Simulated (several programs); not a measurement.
**Ga2AsP (ordering on zincblende) from semi-empirical methods to plane-wave DFT**

Ga2AsP, ordered on the zincblende lattice (R3m) with 4 atoms a cell, relaxed with r2SCAN in the unnamed code, was computed with several methods. Space group R3m (No. 160), trigonal; conventional cell a = 3.930 Å, c = 19.260 Å, 21.47 Å³ an atom. Around P lie 4 Ga at 2.36–2.39 Å; around As lie 4 Ga at 2.42–2.45 Å; around Ga lie 3 P at 2.39 Å and 1 As at 2.45 Å; around Ga lie 1 P at 2.36 Å and 3 As at 2.42 Å. Spin-unpolarised throughout. Whether this structure exists isn't addressed.

```
P As Ga
1.0
     1.96493    1.13445    6.41996
    -1.96493    1.13445    6.41996
     0.00000   -2.26890    6.41996
P As Ga
1 1 2
Cartesian
  0.0000 0.0000 -0.0010
  0.0000 0.0000 9.6323
  0.0000 0.0000 12.0834
  0.0000 0.0000 2.3601
```

Gaps and times are for a single point on this cell; volume and bulk modulus come from each method's own relaxation or energy curve at fixed shape, which is too stiff where a cell has free coordinates or axes. Times are rough, from shared hosts (Arm Neoverse V1; NVIDIA H100 80GB HBM3). A double dagger marks a value from a curve with shape and coordinates held. PM6 (MOPAC), PM7 (MOPAC), GFN1-xTB (tblite), GFN2-xTB (tblite) treat a cluster of cells at its zone centre, which samples few k points: where these miss a band edge, the gap comes out too large for that reason alone. Gaps from k meshes are read at a limited set of points (mesh, symmetry points, PBE's band edges), so each method's own least gap may be somewhat smaller. xTB and the PM methods were fitted mostly to molecules, and can miss a solid's gap by electronvolts. Minimal bases can be far off for gaps. Times of the plane-wave ladder aren't listed, since it ran on unlike processors and cards. GLLB-SC's gap includes the derivative discontinuity. G0W0 is at finite bands, cutoff and mesh. d marks a direct gap, i an indirect one (no mark: not told apart), a dash a value that wasn't computed or didn't pass its checks.

| method | kind | gap (eV) | own volume (Å³/atom) | bulk modulus (GPa) | atoms computed | processor time |
| --- | --- | --- | --- | --- | --- | --- |
| light PBE (260 eV and a coarse mesh) | light plane-wave | 1.00 d | – | – | 4 | 3.1 s |
| PBE/single zeta (GPAW) | small basis | 1.04 d | – | – | 4 | – |
| GFN1-xTB (tblite) | tight binding | 0.48 | – | – | cluster | – |
| GFN2-xTB (tblite) | tight binding | 2.22 | – | – | cluster | – |
| PBE | semilocal | 1.00 d | 22.24 | 69‡ | 4 | – |
| PM7 (MOPAC) | semi-empirical | 5.77 | – | – | cluster | – |
| PM6 (MOPAC) | semi-empirical | 3.80 | – | – | cluster | – |
| PBE/SZV (CP2K) | small basis | 1.32 d | – | – | 4 | – |
| GLLB-SC (GPAW) | model potential | 1.78 | – | – | 4 | – |
| r2SCAN | semilocal | 1.46 d | 21.47 | 80‡ | 4 | – |
| G0W0@PBE (180 eV screening cutoff) | many-body | 1.77 | – | – | 4 | – |
| G0W0@r2SCAN (260 eV screening cutoff) | many-body | 1.88 | – | – | 4 | – |
| PBE/DZVP (CP2K) | small basis | 0.95 d | – | – | 4 | – |
| PBE+SOC | semilocal | 0.91 d | – | – | 4 | – |

Against r2SCAN (1.46 eV) and with closed or daggered gaps left aside, the nearest gap at the points sampled is that of PBE/SZV (CP2K) (-0.14 eV) and the farthest that of PM7 (MOPAC) (+4.31 eV). r2SCAN is only a yardstick of convenience: semilocal gaps usually lie below measured ones, which GLLB-SC and hybrids aim to mend.

Only the rows marked +SOC include spin-orbit coupling.
